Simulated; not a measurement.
All numbers below come from DFT PBE, scalar-relativistic, plane waves, PAW. All cells share a 420 eV cutoff and Γ-centred k meshes spaced about 0.3 Å⁻¹ or finer (0.25 for metals, 2π included). No spin polarisation.

These are static total energies at zero pressure.

Two relaxed structures of Sn₂C₃:

1. Space group Pnnm (No. 58), orthorhombic, a = 5.429 Å, b = 9.164 Å, c = 3.618 Å. Sn is surrounded by 3 C at 2.32–2.40 Å; C on a site of symmetry 2/m is surrounded by 2 C at 1.33 Å; C on a site of symmetry m has 1 C at 1.33 Å and 3 Sn at 2.32–2.40 Å.

2. Space group R3m (No. 160), trigonal, a = 6.799 Å, c = 17.883 Å. Around Sn on a site of symmetry 3m lie 3 Sn at 2.94 Å; Sn on a site of symmetry m is surrounded by 2 C at 2.21 Å and 1 Sn at 2.94 Å; C has 2 C at 1.40–1.41 Å and 1 Sn at 2.21 Å.

**Question.** Which is lower in energy, and by how much?

**Answer.** Cell 2 is lower, by 157 meV/atom. Cell 1 has space group Pnnm (No. 58), 18.0 Å³/atom and no gap on its mesh; cell 2 has space group R3m (No. 160), 23.9 Å³/atom and a gap of 1.13 eV. Counting C atoms around Sn (those within 1.25 times the shortest such distance or 1.15 times the sum of covalent radii; the shortest distance is added where it is long for a bond; a slash parts the counts of unlike sites), cell 1 has Sn 3 and cell 2 has Sn 2/12 from 4.0 Å. Cell 1 and cell 2 both hold C–C units of three or more atoms. Even the lower one lies +0.72 eV/atom against the reference forms of the elements (uncorrected), so neither is stable at this level. Both come from trial cells of a structure search, whose lowest cell (P-3m1, 22.4 Å³/atom) lies 0.57 eV/atom below the lower of the two.

Weakly bound directions are ill-defined at this level, which has no dispersion term (R3m), and this can change margins and order among such cells. Kohn–Sham gaps at this level usually fall short of measured ones. Cells relaxed within their symmetry can be saddle points. Some candidate types were left out of the draw beforehand, so a known form may be missing.

Time and hardware: 3 of the runs behind this (PBE cell relaxation; inputs of 10 atoms) needed 8.8 to 18 min of wall time each, on one thread of Intel Xeon at 2.5 GHz (Skylake/Cascade Lake). Launch command: `dft run input.yaml --threads 1 --pin off --max-ram 2560MiB --backend cpu --events-out ev --progress --plain --runs-dir out`. The hosts were shared, and the program was a development build.
